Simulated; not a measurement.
Input and command of a plane-wave DFT calculation:

```yaml
crystal:
  lattice:
    - [0.0, 3.1617845609, 3.1617845609]
    - [3.1617845609, 0.0, 3.1617845609]
    - [3.1617845609, 3.1617845609, 0.0]
  atoms:
    - { symbol: Sr, position: [0.0, 0.0, 0.0] }
    - { symbol: Be, position: [0.5, 0.5, 0.5] }
    - { symbol: Be, position: [0.25, 0.25, 0.25] }
    - { symbol: Be, position: [0.75, 0.75, 0.75] }
basis:
  ecutwfc: 420
kpoints:
  mp_grid: { grid: [6, 6, 6] }
hamiltonian:
  xc: pbe
scf:
  occupations: { method: gaussian, width: 0.1 }
  lower_state_search: "off"
output:
  forces: true
  stress: true
  eigenvalues: true
```

```bash
dft run input.yaml --threads 1 --pin off --max-ram 2560MiB --backend cpu --events-out ev --progress --plain --runs-dir out
```

Processor: Arm Neoverse V2, 1 thread, on a host shared with other jobs.

Estimate time, memory and problem size.

About 0.93 s on 1 thread of Arm Neoverse V2 (shared host), peak memory 0.28 GiB. It solves 12 bands at 16 k points (the mesh reduced by the symmetry that the task leaves, which can be less than the crystal's) with about 1243 plane waves, in 6 SCF iterations.
